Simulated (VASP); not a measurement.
Runs of VASP 6.6.1 on Si48H20CO. The cell holds a slab with vacuum, 70 atoms: a = 10.862 Å, b = 10.862 Å, c = 23.428 Å, α = 90.00°, β = 90.00°, γ = 90.00°. The cell was built by a generator and needn't be a form met in nature.

```csv
task,level,cell,gap on the mesh (eV),largest force (eV/Å)
relaxation of the atoms,PBE+D3(BJ),atoms relaxed,0.48,-
single point,PBE,as given,0.48,(a)
single point,r2SCAN+rVV10,as given,0.54,0.48
single point,RPBE,as given,(b),0.43
```

Alike in all rows: potentials or basis VASP PAW PBE potentials, release 64 (Si, H, O, C); no spin polarisation; k mesh 1 × 1 × 1; cutoff (eV) 400; smearing gaussian 0.05 eV.

Task: Estimate the missing entries.

Result: (a) 0.36; (b) 0.49.

Caveats: the PAW data sets were made with another functional, which shifts forces and pressure a little (some runs).

A k mesh can miss the band edges.

Run times: 4 timed runs behind this (inputs of 70 atoms) took 2.3 to 64 min of wall time each, on one NVIDIA H100 GPU, with one MPI rank of AMD EPYC 7R13 (Zen 3). The hosts and some GPUs were shared with other jobs, which can slow a run.
